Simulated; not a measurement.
# Relaxing an invented KHgF₂ structure

Computed with an electronic-structure code, DFT PBE, scalar-relativistic, plane waves, PAW. Cutoff 420 eV, Gaussian smearing, Γ-centred meshes. Cell and atoms relax first on a coarse mesh and then on a finer one. In between, the cell is made exact in the group found at 0.06 Å. In metals the finer mesh still leaves noise of several meV/atom or more. The steps can't lower the symmetry of their start. No spin polarisation.

The cell of KHgF₂ is invented: K between sheets of the AgF2 type, stage 1 (Cm, No. 8) (host HgF2; sites filled 1 of 1). A sheet's type names the database crystal that the layer was cut from. The dimensions are guesses.

```cif
data_structure
_symmetry_space_group_name_H-M 'P 1'
_symmetry_Int_Tables_number 1
_cell_length_a 2.8398
_cell_length_b 2.8398
_cell_length_c 7.5803
_cell_angle_alpha 90.000
_cell_angle_beta 90.000
_cell_angle_gamma 60.623
_cell_volume 53.27
loop_
_atom_site_label
_atom_site_type_symbol
_atom_site_fract_x
_atom_site_fract_y
_atom_site_fract_z
_atom_site_occupancy
K1 K 0.17893 0.17893 0.21767 1
Hg1 Hg 0.00000 0.00000 0.76015 1
F1 F 0.82107 0.82107 0.00000 1
F2 F 0.17893 0.17893 0.52030 1
```

The zero of energy is the elements' standard structures at the same level (F₂ as a molecule); no fitted shifts are applied. The references include crystalline Hg.

Task: What does it relax into?

Result: The symmetry goes from Cm (No. 8) to P3m1 (No. 156). The volume per atom grows by 58.4 %, from 13.3 to 21.1 Å³. The shortest distance goes from 2.02 Å (Hg–F) to 2.32 Å (Hg–F). The energy falls by about 0.93 eV/atom (the start's value is from the coarse mesh). The end is written in a standard setting, so origin, axes and order of atoms can differ from the start's. Conventional cell: a = 3.772 Å, c = 6.847 Å. K is surrounded by 3 F at 2.56 Å and 3 F at 2.79 Å; Hg is surrounded by 1 F at 2.32 Å and 3 F at 2.61 Å; F on its first site has 1 Hg at 2.32 Å and 3 K at 2.56 Å; F on its second site is surrounded by 3 Hg at 2.61 Å and 3 K at 2.79 Å.

Space group P3m1 (No. 156). a = 3.772 Å, b = 3.772 Å, c = 6.847 Å, α = 90.00°, β = 90.00°, γ = 120.00°
```csv
atom,site,symmetry,x,y,z
K,1a,3m.,0.0000,0.0000,0.2443
Hg,1b,3m.,0.3333,0.6667,0.7082
F,1b,3m.,0.3333,0.6667,0.0471
F,1c,3m.,0.6667,0.3333,0.4985
```

Task: Give its energy and gap.

Result: The formation energy is −1.76 eV/atom and the gap on the 12×12×8 mesh of the 4-atom cell is 0 eV (a metal).

A negative formation energy is needed for stability but isn't enough: competing phases decide.

The last run used Gaussian smearing of 0.10 eV. Spin–orbit coupling, which can matter for Hg, is left out. An odd number of electrons in the primitive cell allows no gap without spin; a larger cell or a magnetic state could open one. A later test with randomly moved atoms came back to the same energy, though modes that don't fit the test's cell weren't probed.

Wall times with 4 atoms in the input, where recorded: PBE single point, 12 s; PBE cell relaxation (3 runs), 19 s to 7.6 min each. They ran on one thread of Intel Xeon at 2.5 GHz (Skylake/Cascade Lake). Launch command: `dft run input.yaml --threads 1 --pin off --max-ram 2560MiB --backend cpu --events-out ev --progress --plain --runs-dir out`. This isn't a like-for-like benchmark. The machines were shared, so the times are rough. The program was a development build.
